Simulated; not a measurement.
Method: DFT PBE, scalar-relativistic, plane waves, PAW. Several structures of TePd₂Se₅ were relaxed, and the powder pattern of one of them was computed from 10° to 70° in 2θ (λ = 1.5406 Å; lines under 1 % are left out).

Cu Kα1 powder pattern (kinematic, no thermal factors).
```json
{"2θ (°)": "11.99", "relative intensity": "33"}
{"2θ (°)": "18.02", "relative intensity": "19"}
{"2θ (°)": "24.11", "relative intensity": "7"}
{"2θ (°)": "26.64", "relative intensity": "3"}
{"2θ (°)": "27.32", "relative intensity": "20"}
{"2θ (°)": "29.30", "relative intensity": "50"}
{"2θ (°)": "32.35", "relative intensity": "80"}
{"2θ (°)": "36.23", "relative intensity": "100"}
{"2θ (°)": "36.51", "relative intensity": "2"}
{"2θ (°)": "40.75", "relative intensity": "3"}
{"2θ (°)": "42.87", "relative intensity": "1"}
{"2θ (°)": "45.76", "relative intensity": "18"}
{"2θ (°)": "47.03", "relative intensity": "69"}
{"2θ (°)": "47.45", "relative intensity": "1"}
{"2θ (°)": "48.71", "relative intensity": "6"}
{"2θ (°)": "49.37", "relative intensity": "4"}
{"2θ (°)": "50.76", "relative intensity": "7"}
{"2θ (°)": "51.19", "relative intensity": "39"}
{"2θ (°)": "53.53", "relative intensity": "4"}
{"2θ (°)": "55.24", "relative intensity": "3"}
{"2θ (°)": "56.38", "relative intensity": "8"}
{"2θ (°)": "56.98", "relative intensity": "5"}
{"2θ (°)": "58.23", "relative intensity": "14"}
{"2θ (°)": "60.77", "relative intensity": "21"}
{"2θ (°)": "60.96", "relative intensity": "2"}
{"2θ (°)": "62.94", "relative intensity": "6"}
{"2θ (°)": "63.11", "relative intensity": "1"}
{"2θ (°)": "65.51", "relative intensity": "2"}
{"2θ (°)": "67.71", "relative intensity": "5"}
```

Problem. Which structure gives it?
A.

Space group P-3m1 (No. 164). a = 3.861 Å, b = 3.861 Å, c = 14.755 Å, α = 90.00°, β = 90.00°, γ = 120.00°
| atom | site | symmetry | x | y | z |
| --- | --- | --- | --- | --- | --- |
| Te | 1a | -3m. | 0.0000 | 0.0000 | 0.0000 |
| Pd | 2d | 3m. | 0.6667 | 0.3333 | 0.6066 |
| Se | 2d | 3m. | 0.6667 | 0.3333 | 0.8828 |
| Se | 1b | -3m. | 0.0000 | 0.0000 | 0.5000 |
| Se | 2d | 3m. | 0.3333 | 0.6667 | 0.6844 |

B.

Space group P-6m2 (No. 187). a = 3.817 Å, b = 3.817 Å, c = 13.749 Å, α = 90.00°, β = 90.00°, γ = 120.00°
```csv
atom,site,symmetry,x,y,z
Te,1f,-6m2,0.6667,0.3333,0.5000
Pd,2h,3m.,0.3333,0.6667,0.2438
Se,2g,3m.,0.0000,0.0000,0.3436
Se,2i,3m.,0.6667,0.3333,0.8545
Se,1c,-6m2,0.3333,0.6667,0.0000
```

C.

Space group P-1 (No. 2). a = 5.877 Å, b = 6.153 Å, c = 6.163 Å, α = 89.58°, β = 89.61°, γ = 82.68°
| atom | site | symmetry | x | y | z |
| --- | --- | --- | --- | --- | --- |
| Te | 1c | -1 | 0.0000 | 0.5000 | 0.0000 |
| Pd | 1a | -1 | 0.0000 | 0.0000 | 0.0000 |
| Pd | 1f | -1 | 0.5000 | 0.0000 | 0.5000 |
| Se | 2i | 1 | 0.3921 | 0.9025 | 0.1348 |
| Se | 2i | 1 | 0.1255 | 0.8796 | 0.6185 |
| Se | 1e | -1 | 0.5000 | 0.5000 | 0.0000 |

Solution. A. Its strongest line, at 2θ = 36.23°, has d = λ/(2 sin θ) = 2.477 Å and is the (1 0 4) reflection of the conventional P-3m1 cell with a = 3.861 Å, c = 14.755 Å. The others have their strongest lines at 33.4° (B); 14.5° (C).

The cells needn't be stable.
